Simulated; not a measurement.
Method: DFT PBE, scalar-relativistic, plane waves, PAW. Settings: cutoff 420 eV, Γ-centred meshes spaced at most about 0.3 Å⁻¹, and about 0.25 Å⁻¹ or finer for metals (2π included), Gaussian smearing. No spin polarisation in the final relaxations.

All energies are static (0 K, no zero-point motion). All come from trial cells, and lower structures may exist.

Problem. These unrelaxed guesses for TaW2 are each relaxed within their symmetry. Order them by the energy at which they end, lowest first.
A.

```xyz
3
Lattice="0.0000 2.2970 6.8909 1.6242 0.0000 6.8909 1.6242 2.2970 0.0000" Properties=species:S:1:pos:R:3 pbc="T T T"
Ta    0.0000    0.0000    0.0000
W     1.6242    2.2970    9.1878
W     1.6242    2.2970    4.5939
```

B.

```xyz
3
Lattice="-1.4470 2.0464 4.3410 1.4470 -2.0464 4.3410 1.4470 2.0464 -4.3410" Properties=species:S:1:pos:R:3 pbc="T T T"
Ta    0.0000    0.0000    0.0000
W     0.0000    0.0000    5.7880
W     0.0000    0.0000    2.8940
```

Solution. B (ends in I4/mmm, MoSi2 (C11b) type, 0 meV/atom), A (ends in Fmmm, 45 meV/atom).

These runs have no spin–orbit coupling, which can matter for Ta and W. Cells relaxed within their symmetry can be saddle points. Some structure types and database cells were kept out of the candidates from the start, so a known form may be missing.

Run times: of two of the runs behind this (PBE cell relaxation; inputs of 3 atoms), the shorter needed 5.5 min of wall time and the longer 18 min, on one thread of Arm Neoverse V2. Launch command: `dft run input.yaml --threads 1 --pin off --max-ram 2560MiB --backend cpu --events-out ev --progress --plain --runs-dir out`. The hosts were shared with other jobs. The program was a development build.
